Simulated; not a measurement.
Crystal: TaP.

```xyz
2
Lattice="0.0000 2.7867 2.7867 2.7867 0.0000 2.7867 2.7867 2.7867 0.0000" Properties=species:S:1:pos:R:3 pbc="T T T"
Ta    0.0000    0.0000    0.0000
P     4.1801    4.1801    4.1801
```

The cell was built by a generator and needn't be a form met in nature.

- Program: an electronic-structure code
- Task: relaxation of cell and atoms
- Functional: HF
- Potentials or basis: built-in PAW
- Cutoff: 420 eV (not typed: the program's choice for these potentials)
- k mesh: 4 × 4 × 4
- Occupations: fermi-dirac, width 0.05 eV
- Spin: no spin polarisation

At the start: volume 21.64 Å³/atom.

Problem. How do energy, volume and symmetry change on relaxing?

Solution. It ends after 4 steps and the volume is 22.03 Å³/atom (+1.8 %); space group F-43m (No. 216, to 0.05 Å).

The path:
```tsv
step	energy change (eV)	largest force (eV/Å)	volume (Å³)
1	0.0000	0.0000	43.28
2	-0.0044	0.0000	44.39
3	-0.0056	0.0000	44.07
4	-0.0060	0.0000	44.07
```

Final structure:
```
Ta P
1.0
     0.00000    2.80343    2.80343
     2.80343    0.00000    2.80343
     2.80343    2.80343    0.00000
Ta P
1 1
Direct
  0.00000 0.00000 0.00000
  0.75000 0.75000 0.75000
```

Caveat: the k mesh is coarse (spacing up to 0.49 Å⁻¹), so the values aren't converged, least of all with exact exchange; the plane-wave basis is chosen anew once the cell has moved, so the energies of steps on either side of that aren't comparable; the PAW data sets come from PBE, with cores solved anew for the run's functional, which leaves a small shift of forces and pressure.

Run time: the HF cell relaxation behind this (2 atoms in its input) took 2.2 min (wall time) on one NVIDIA H100 GPU, with 2 threads of AMD EPYC 7R13 (Zen 3). The host was shared, so the time is rough. The program was a development build.
